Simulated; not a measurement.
A field-response calculation (clamped ions) of CaTi2PbO6 on the sites of the cubic perovskite structure (relaxed group P4/mmm) with the program, at the level r2SCAN. The cell was relaxed beforehand with r2SCAN.

```yaml
crystal:
  lattice:
    - [3.891750553, 0.0, 0.0]
    - [0.0, 3.891750553, 0.0]
    - [0.0, 0.0, 7.7946491172]
  atoms:
    - { symbol: Pb, position: [0.0, 0.0, 0.0] }
    - { symbol: Ti, position: [0.5, 0.5, 0.2554227682] }
    - { symbol: O, position: [0.0, 0.5, 0.2611547443] }
    - { symbol: O, position: [0.5, 0.0, 0.2611547443] }
    - { symbol: O, position: [0.5, 0.5, 0.0] }
    - { symbol: Ca, position: [0.0, 0.0, 0.5] }
    - { symbol: Ti, position: [0.5, 0.5, 0.7445772318] }
    - { symbol: O, position: [0.0, 0.5, 0.7388452557] }
    - { symbol: O, position: [0.5, 0.0, 0.7388452557] }
    - { symbol: O, position: [0.5, 0.5, 0.5] }
kpoints:
  mp_grid: { grid: [6, 6, 4] }
hamiltonian:
  xc: r2scan
scf:
  occupations: { method: fixed }
dielectric: {}
```

The output follows, shortened, with numbered blanks.
```
Functional definition: r2SCAN
Crystal: 10 atoms, lattice volume = 118.056 Å³
[1]
Bands: 52, of which v1, the nominal top of the filled ones, is band 42 counted from 1 (41 counted from 0)
Symmetry: 16 space group operations
k-points: 56 of 144 (irreducible under 2 space group operations, time reversal used)
SCF 1 converged in 12 iterations: F = -22176.686730 eV  dr2 = 1.61e-11
SCF 1 converged in 5 iterations: F = -22176.137068 eV  dr2 = 5.40e-8
SCF converged after 12 iterations
Free energy (F): -22176.686730 eV
Fermi energy:    9.716019 eV
--- Dielectric response (ions clamped): 3 representative field directions + reference, inside a basis on a mesh of 144 k-points ---
  ε∞ (high-frequency dielectric tensor):
        6.581543     0.000000     0.000000
        0.000000     6.581543     0.000000
        0.000000     0.000000     6.412536
  Born effective charges Z* (e; rows j = field, columns β = displacement):
    site 0:
[2]
    site 1:
[3]
    site 2:
[4]
    site 3:
[5]
    site 4:
[6]
    site 5:
[7]
    site 6:
[8]
    site 7:
[9]
    site 8:
[10]
    site 9:
[11]
  ε∞ is read to err by 3.2e-2, Z* by 6.4e-2 e
```

**Question.** Give the withheld lines. They hold the Born charges, cutoff and plane waves at Γ.

**Answer.**
```
[1]
Basis set: ecut = 500 eV, 3013 PW (Γ)
[2]
         3.88562    0.00000    0.00000
         0.00000    3.88562    0.00000
         0.00000    0.00000    3.33157
[3]
         7.07254    0.00000    0.00000
         0.00000    7.07254    0.00000
         0.00000    0.00000    7.09785
[4]
        -5.71401    0.00000    0.00000
         0.00000   -2.25320    0.00000
         0.00000    0.00000   -2.22727
[5]
        -2.25320    0.00000    0.00000
         0.00000   -5.71401    0.00000
         0.00000    0.00000   -2.22727
[6]
        -2.72327    0.00000    0.00000
         0.00000   -2.72327    0.00000
         0.00000    0.00000   -5.10959
[7]
         2.54901    0.00000    0.00000
         0.00000    2.54901    0.00000
         0.00000    0.00000    2.87060
[8]
         7.07254    0.00000    0.00000
         0.00000    7.07254    0.00000
         0.00000    0.00000    7.09785
[9]
        -5.71401    0.00000    0.00000
         0.00000   -2.25320    0.00000
         0.00000    0.00000   -2.22727
[10]
        -2.25320    0.00000    0.00000
         0.00000   -5.71401    0.00000
         0.00000    0.00000   -2.22727
[11]
        -1.92200    0.00000    0.00000
         0.00000   -1.92200    0.00000
         0.00000    0.00000   -6.37920
```

Command: `dft run input.yaml --threads 4 --pin off --max-ram 6451MiB --backend cpu --events-out ev --progress --plain --runs-dir out`. Wall time 2.8 min on 4 threads of Arm Neoverse V1, on a shared host; peak host memory 2.6 GiB.

The cell comes from a prototype generator: it can be a known phase or a hypothetical one. Spin polarisation is off.
